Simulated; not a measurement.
# A strain series on CaI₂ (CdI2 type): isotropic on every length

CaI₂ in the CdI2 structure, relaxed with r2SCAN+rVV10, then strained (isotropic on every length; changes of length per length, axes as in the cell below) with the atoms relaxed again within the symmetry that is left. It is trigonal, P-3m1 (No. 164); conventional cell a = 4.468 Å, c = 6.973 Å, 40.19 Å³ an atom. Ca has 6 I at 3.13 Å; I has 3 Ca at 3.13 Å. Calculated for a static, non-magnetic cell.

```xyz
3
Lattice="4.4680 0.0000 0.0000 -2.2340 3.8694 0.0000 0.0000 0.0000 6.9732" Properties=species:S:1:pos:R:3 pbc="T T T"
Ca    0.0000    0.0000    0.0000
I     0.0000    2.5796    1.7718
I     2.2340    1.2898    5.2013
```

Gaps are the least over each mesh (PBE 6×6×4, r2SCAN 6×6×4, HSE06 6×6×4 when unstrained) and the special points, which keep their unstrained names.

| strain (%) | gap, PBE (eV) | gap, r2SCAN (eV) | gap, HSE06 (eV) | edges, HSE06 |
| --- | --- | --- | --- | --- |
| -3.29 | 3.194 | 3.650 | 4.229 | Γ → M |
| -3.0 | 3.221 | 3.678 | 4.261 | Γ → M |
| -1.23 | 3.378 | 3.842 | 4.442 | Γ → M |
| 0.0 | 3.474 | 3.943 | 4.553 | Γ → M |

**Question.** Estimate the row for a strain of +0.97 %.

**Answer.**

| strain (%) | gap, PBE (eV) | gap, r2SCAN (eV) | gap, HSE06 (eV) | edges, HSE06 |
| --- | --- | --- | --- | --- |
| +0.97 | 3.541 | 4.014 | 4.632 | Γ → M |

Between zero and the nearest strains the slope of the HSE06 gap against strain is +0.090 eV per percent for negative and +0.081 for positive strain.

No spin-orbit coupling is included; it can move band edges with weight on the heavy atoms by tenths of an eV.

The meshes of the hybrids are coarse, so their gaps aren't converged to the digits shown.

Wall-clock times with 3 atoms in the input: PBE single point (5 runs), 0.91 to 1.9 s each; r2SCAN single point (5 runs), 1.8 to 4 s each; HSE06 single point (5 runs), 44 s to 1.7 min each. They ran on 4 threads of Arm Neoverse V2 (where recorded). The times give a sense of scale, and aren't a controlled comparison. Some hosts were shared with other jobs. The program was a development build.
